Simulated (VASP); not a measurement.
A run of VASP 6.6.1:

The input INCAR:

```
SYSTEM = Cd3O2
PREC = Accurate ; ENCUT = 600
EDIFF = 1E-7 ; ISMEAR = 0
SIGMA = 0.1 ; LREAL = .FALSE.
LASPH = .TRUE. ; NELM = 100
ALGO = Normal ; ISIF = 3
LWAVE = .FALSE. ; LCHARG = .FALSE.
GGA = PE ; IBRION = 2
NSW = 90 ; EDIFFG = -0.04
```

KPOINTS

```
regular mesh
0
G
  6 6 4
  0 0 0
```

Contents of POSCAR:

```
Cd3O2
1.0
    3.9768588167      0.0000000000      0.0000000000
   -1.9884294083      3.4440607625      0.0000000000
    0.0000000000      0.0000000000      6.1873463316
Cd O
3 2
Direct
    0.0000000000      0.0000000000      0.0000000000
    0.3333333333      0.6666666667      0.6450000000
    0.6666666667      0.3333333333      0.3550000000
    0.3333333333      0.6666666667      0.2450000000
    0.6666666667      0.3333333333      0.7550000000
```

Potentials or basis: VASP PAW PBE potentials, release 64 (Cd, O).

Launch:

```console
$ cat potpaw_PBE.64/Cd/POTCAR potpaw_PBE.64/O/POTCAR > POTCAR
$ mpirun -np 1 vasp_std > vasp.out
```

Hardware: 1 thread of AMD EPYC 7R43 64-Core Processor (Zen 3), with other jobs on the host.

Question: Estimate the wall time of this run.

Answer: Run time: 38 min on 1 thread of AMD EPYC 7R43 64-Core Processor (Zen 3) (shared host), peak memory 0.23 GiB. Counts: scf iterations 335, k points 24, ion steps 36.
